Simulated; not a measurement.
## Notes on NbN

```
CELL_PARAMETERS angstrom
4.41000 2.20500 2.20500
2.20500 4.41000 2.20500
2.20500 2.20500 4.41000
ATOMIC_POSITIONS crystal
Nb 0.00000 0.00000 0.00000
Nb 0.50000 0.50000 0.50000
N 0.25000 0.25000 0.25000
N 0.75000 0.75000 0.75000
```

The numbers come from plane-wave PAW DFT: r2SCAN, collinear spin, 500 eV, 7×7×7 Γ-centred k points, fermi-dirac occupations (width 0.1 eV). Nothing was relaxed.

The state carries no moments; the state need not be the lowest.

Are the atoms at rest?

The forces vanish by the symmetry of the sites.

Is there a gap?

It is a metal, with about 1.7 states/eV a cell as the mean within 0.25 eV of the Fermi level, mostly Nb d (83 %) and N p (14 %).

Describe some of the short contacts.

Nb–N at 2.21 Å: least valence density 0.53 e/Å³ and ELF 0.20 there. These are pseudo-fields; inside the PAW spheres they differ from the all-electron ones.

How is the charge shared?

Bader charges in e: Nb +1.84, N -1.84. In the mean Nb gives up most and N takes most.

Is it stable against the elements?

-1.11 eV an atom against the elements' usual phases (free molecules for gases, crystals otherwise, with no correction for O₂ or N₂), so it is bound against them; other compounds may still compete. Relaxing would lower it.

Is the cell too large or too small?

The pressure is 0.4 GPa (compression positive), so with the atoms held at these fractions the cell is close to zero pressure.

Origin: a known structure type with other elements, at an estimated volume, so it need not be a known compound. Caveats: the k mesh is coarse if the cell is a metal.

Run time: the run behind this (4 atoms in its input) took 54 s of wall time on one thread (processor not recorded). The program was a development build.
